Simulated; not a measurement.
Piezoelectric tensor of LiAlH4

Theory: DFT PBE, scalar-relativistic, plane waves, PAW. Settings: 420 eV plane-wave cutoff, Γ-centred 6×6×4 mesh, fixed occupations. No spin polarisation.

The cell, relaxed at this level:
```xyz
12
Lattice="5.1021 -0.0123 -0.0140 2.4841 4.4817 -0.0027 0.0105 0.0660 8.8738" Properties=species:S:1:pos:R:3 pbc="T T T"
Li    2.4855    1.4593    0.4926
Li    5.1048    3.0528    4.9229
Al    2.5842    1.5599    3.7878
Al    5.0170    2.9982    8.2158
H     2.8558    1.1704    2.2373
H     5.8466    1.9151    0.2909
H     3.4376    2.8775    8.5930
H     5.5017    4.5286    8.4577
H     3.0448    0.3228    4.7349
H     3.4470    2.8794    4.1946
H     6.1086    1.8699    3.9864
H     5.2529    2.5914    6.6638
```

It was reached by relaxing an invented guess, and it needn't be the stable form of this composition.

(1) Give the relaxed-ion proper piezoelectric stress tensor e_iJ (C/m², Voigt columns xx yy zz yz xz xy).

(2) With the elastic constants (GPa, Voigt order)
```
 5.1  2.2  1.6  0.7  0.5  0.1
 2.2  6.3  1.5 -0.3 -0.7 -1.3
 1.6  1.5  9.0 -0.2  0.2  0.1
 0.7 -0.3 -0.2  2.3  0.2  0.2
 0.5 -0.7  0.2  0.2  2.5 -0.5
 0.1 -1.3  0.1  0.2 -0.5  2.8
```
find the strain coefficients d = e·C⁻¹ (pC/N).

## Answers

(1)
```
x   -0.087  0.063  0.006 -0.026 -0.063  0.015
y   -0.001  0.031 -0.007 -0.035 -0.025  0.053
z   -0.018 -0.043  0.053 -0.015  0.013  0.020
```
Signs follow the orientation of the cell as given.

(2)
```
x   -26.0  20.7   1.8  -1.0 -11.1  14.5
y    -3.3  11.9  -2.9 -15.0   0.9  26.5
z    -2.9  -6.0   7.1  -6.4   5.3   5.5
```

Time and hardware: the PBE elastic-constant run behind this (12 atoms in its input) took 13 min (wall time) on 4 threads of Arm Neoverse V2, with a peak memory of 0.74 GiB. Command: `dft run input.yaml --threads 4 --pin off --max-ram 8192MiB --backend cpu --events-out ev --progress --plain --runs-dir out`. The host was shared with other jobs. The program was a development build.
